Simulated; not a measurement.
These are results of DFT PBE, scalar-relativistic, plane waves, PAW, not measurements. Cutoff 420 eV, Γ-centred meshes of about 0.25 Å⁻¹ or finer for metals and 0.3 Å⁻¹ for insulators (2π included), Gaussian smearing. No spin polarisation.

All energies are static (0 K, no zero-point motion).

Two forms of SiSn₇ were relaxed alike.

A.

```
CELL_PARAMETERS angstrom
-3.73796 3.73796 3.73796
3.73796 -3.73796 3.73796
3.73796 3.73796 -3.73796
ATOMIC_POSITIONS crystal
Si 0.00000 0.00000 0.00000
Sn 0.00000 0.50000 0.50000
Sn 0.50000 0.50000 0.00000
Sn 0.50000 0.00000 0.50000
Sn 0.00000 0.00000 0.50000
Sn 0.00000 0.50000 0.00000
Sn 0.50000 0.00000 0.00000
Sn 0.50000 0.50000 0.50000
```

B.

```
CELL_PARAMETERS angstrom
6.72047 0.00000 0.00000
-3.36024 5.82010 0.00000
0.00000 0.00000 5.38996
ATOMIC_POSITIONS crystal
Si 0.00000 0.00000 0.00000
Sn 0.00413 0.50206 0.00000
Sn 0.49794 0.50206 0.00000
Sn 0.49794 0.99587 0.00000
Sn 0.15813 0.31627 0.50000
Sn 0.15813 0.84187 0.50000
Sn 0.68373 0.84187 0.50000
Sn 0.66667 0.33333 0.50000
```

Question: Which form is favoured at zero pressure, and by what margin per atom?

Answer: B is lower, by 17 meV/atom. A has Si and Sn ordered on bcc sites, space group Im-3m (No. 229), 26.1 Å³/atom and no gap on its mesh; B has Si and Sn ordered on hcp sites, space group P-6m2 (No. 187), 26.4 Å³/atom and no gap. Counting Sn atoms around Si (those within 1.25 times the shortest such distance or 1.15 times the sum of covalent radii, 1.27 where that leaves under three; a plus sign parts nearer from farther groups; the shortest distance is added where it exceeds 1.18 times the sum of covalent radii), A has Si 8+6 from 3.2 Å and B has Si 12 from 3.3 Å. Even the lower one lies +0.19 eV/atom against the reference forms of the elements (uncorrected), so neither is stable at this level. In A, Si is surrounded by 8 Sn at 3.24 Å and 6 Sn at 3.74 Å; Sn on a site of symmetry 4/mmm has 8 Sn at 3.24 Å, 2 Si at 3.74 Å and 4 Sn at 3.74 Å; around Sn on a site of symmetry -3m lie 2 Si at 3.24 Å, 6 Sn at 3.24 Å and 6 Sn at 3.74 Å. In B, Si is surrounded by 12 Sn at 3.26–3.36 Å; Sn on a site of symmetry mm2 has 10 Sn at 3.32–3.40 Å and 2 Si at 3.36 Å; Sn on a second site of symmetry mm2 has 10 Sn at 3.19–3.53 Å and 2 Si at 3.26 Å; 1 more site not described. Both come from trial cells of a structure search, whose lowest cell (P-43m, 34.4 Å³/atom) lies 128 meV/atom below the lower of the two.

The k mesh leaves some 4 meV/atom of noise in the energy of each metallic cell. Cells relaxed within their symmetry can be saddle points. Some structure types and database cells were kept out of the candidates from the start, so a known form may be missing.

Run times: 3 of the runs behind this (PBE cell relaxation; inputs of 8 atoms) took 54 s to 2.7 min of wall time each, on one thread of Intel Xeon Platinum 8259CL (Skylake/Cascade Lake). Launch command: `dft run input.yaml --threads 1 --pin off --max-ram 2560MiB --backend cpu --events-out ev --progress --plain --runs-dir out`. The hosts were shared, so the times are rough. The program was a development build.
